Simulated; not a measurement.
## La2O: competing structures

Theory: DFT PBE, scalar-relativistic, plane waves, PAW. Settings: cutoff 420 eV, Γ-centred meshes spaced at most about 0.3 Å⁻¹, and about 0.25 Å⁻¹ or finer for metals (2π included), Gaussian smearing. No spin polarisation.

The zero of energy is the elements' standard structures at the same level (O₂ as a molecule); no fitted shifts are applied.

Temperature and zero-point effects are left out. The comparison covers the computed candidates alone. The k mesh leaves some 4 meV/atom of noise in the energy of each metallic cell.

Invented guesses were relaxed alike, and ends that match in structure were merged. ΔE counts from the first row. Coordination counts O atoms around La (those within 1.25 times the shortest such distance or 1.15 times the sum of covalent radii; a plus sign parts nearer from farther groups; the shortest distance is added where it is long for a bond; a slash parts the counts of unlike sites). The ends were matched against large subsets of the Crystallography Open Database and the Materials Project, so a missing match doesn't prove that a structure is unreported.

| # | reached from | type and space group | atoms | Å³/atom | coordination | ΔE (meV/atom) | gap on mesh (eV) | in databases |
| --- | --- | --- | --- | --- | --- | --- | --- | --- |
| 1 | random cell | P4/mmm (No. 123) | 3 | 23.2 | La 2/4 | 0 | 0.00 | no match |
| 2 | a cell proposed by chemical analogy | anti-anatase, I4_1/amd (No. 141) | 6 | 24.4 | La 3 | 14 | 0.00 | no match |
| 3 | a cell proposed by chemical analogy | P-3m1 (No. 164) | 9 | 26.9 | La 1/3+3/3+3 from 6.0 Å | 40 | 0.00 | no match |
| 4 | random cell | P-6m2 (No. 187) | 3 | 27.5 | La 2/3 | 49 | 0.00 | no match |
| 5 | a cell proposed by chemical analogy | P4/nmm (No. 129) | 6 | 28.7 | La 4/4 from 4.6 Å | 51 | 0.00 | no match |
| 6 | MgCd2 type (Cmcm) | Cmcm (No. 63) | 6 | 24.9 | La 2/4 | 76 | 0.00 | no match |
| 7 | LaHg2 type (P-3m1) | anti-cadmium iodide, P-3m1 (No. 164) | 3 | 26.1 | La 3 | 152 | 0.00 | no match |

The lowest: Space group P4/mmm (No. 123), tetragonal, a = 3.678 Å, c = 5.150 Å. La on its first site is surrounded by 4 O at 2.60 Å and 12 La at 3.66–3.68 Å; La on its second site is surrounded by 2 O at 2.58 Å and 12 La at 3.66–3.68 Å; O has 6 La at 2.58–2.60 Å. Its energy over the elements is −1.85 eV/atom. A negative formation energy is needed for stability but isn't enough: competing phases decide. An observed structure of this formula, if there is one, may be missing.

```yaml
crystal:
  lattice:
    - [3.67755, 0.00000, 0.00000]
    - [0.00000, 3.67755, 0.00000]
    - [0.00000, 0.00000, 5.15036]
  atoms:
    - { symbol: La, position: [0.50000, 0.50000, 0.50000] }
    - { symbol: La, position: [0.00000, 0.00000, 0.00000] }
    - { symbol: O, position: [0.00000, 0.00000, 0.50000] }
```

The second: Space group I4_1/amd (No. 141), tetragonal, a = 5.089 Å, c = 11.285 Å. La is surrounded by 3 O at 2.55–2.66 Å, 10 La at 3.57–3.80 Å and 2 La at 4.04 Å; O is surrounded by 6 La at 2.55–2.66 Å. Counting O atoms around La, the first has La 2/4 and the second has La 3. Shaken at random and relaxed again, row 7 came back. Cells without such a test can be saddle points.

```yaml
crystal:
  lattice:
    - [-2.54457, 2.54457, 5.64267]
    - [2.54457, -2.54457, 5.64267]
    - [2.54457, 2.54457, -5.64267]
  atoms:
    - { symbol: La, position: [0.76419, 0.76419, 0.00000] }
    - { symbol: La, position: [0.23581, 0.23581, 0.00000] }
    - { symbol: La, position: [0.51419, 0.01419, 0.50000] }
    - { symbol: La, position: [0.98581, 0.48581, 0.50000] }
    - { symbol: O, position: [0.75000, 0.25000, 0.50000] }
    - { symbol: O, position: [0.00000, 0.00000, 0.00000] }
```

Some structure types and database cells were kept out of the candidates from the start, so a known form may be missing.
